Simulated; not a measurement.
A free-standing 2H monolayer of ZrS2, relaxed with r2SCAN: 8 runs, each a construction of maximally localised Wannier functions. In-plane lattice: a = 3.578 Å, b = 3.578 Å, γ = 120.0°; thickness between the outer nuclei 3.13 Å. Around Zr lie 6 S at 2.59 Å; around S lie 3 Zr at 2.59 Å. The structure was generated, not taken from experiment, and needn't be the ground state; no magnetic order is allowed.

```yaml
crystal:
  lattice:
    - [3.57777, 0.00000, 0.00000]
    - [-1.78888, 3.09844, 0.00000]
    - [0.00000, 0.00000, 30.93155]
  atoms:
    - { symbol: Zr, position: [0.33333, 0.66667, 0.29097] }
    - { symbol: S, position: [0.66667, 0.33333, 0.34150] }
    - { symbol: S, position: [0.66667, 0.33333, 0.24043] }
```
The sheet repeats along a and b alone.

Windows count from the top of the filled bands; a dash means that no such window was set (without an outer window there is no disentanglement). Rows marked drawn have settings drawn at random (some not listed).

| functional | SCF mesh | trial orbitals | functions | mesh | window (eV) | frozen (eV) | settings | Ω total (Å²) | Ω invariant (Å²) | largest spread (Å²) | least projectability | interpolation miss of the model's filled bands (eV, to the nearest computed level) |
| --- | --- | --- | --- | --- | --- | --- | --- | --- | --- | --- | --- | --- |
| PBE | 6×6×1 | S s, S p | 8 | 6×6×1 | – | – | chosen | 13.70 | 11.79 | 1.79 | 0.68 | 0.017 |
| PBE | 6×6×1 | S s, S p | 8 | 12×12×1 | – | – | chosen | 14.23 | 12.32 | 1.86 | 0.68 | 0.000 |
| PBE | 6×6×1 | S p | 6 | 6×6×1 | – | – | chosen | 14.09 | 13.53 | 2.35 | 0.68 | 0.022 |
| PBE | 6×6×1 | Zr d, S p | 11 | 6×6×1 | – | – | chosen | 21.42 | 20.05 | 2.29 | 0.54 | 0.011 |
| r2SCAN | 6×6×1 | S s, S p | 8 | 6×6×1 | – | – | chosen | 13.27 | 11.42 | 1.73 | 0.69 | 0.013 |
| PBE+SOC | 6×6×1 | S s, S p | 16 | 6×6×1 | – | – | chosen | 27.39 | 23.58 | 1.79 | 0.67 | – |
| PBE+SOC | 6×6×1 | S p | 12 | 6×6×1 | – | – | chosen | 28.18 | 27.05 | 2.35 | 0.67 | – |
| PBE | 6×6×1 | S p | 6 | 2×2×1 | – | – | drawn | 10.81 | 10.34 | 2.06 | 0.68 | 0.602 |

For S s, S p with PBE the spread goes 13.70 Å² (6×6×1), 14.23 Å² (12×12×1): finite differences on a coarse mesh understate it.

Only the levels marked +SOC include spin-orbit coupling.

Time and hardware: 8 timed runs behind this (inputs of 3 atoms) took 16 to 28 s of wall time each (median 22 s), on one NVIDIA H100 GPU, with 2 threads of AMD EPYC 7R13 (Zen 3). The hosts were shared with other jobs. The program was a development build.
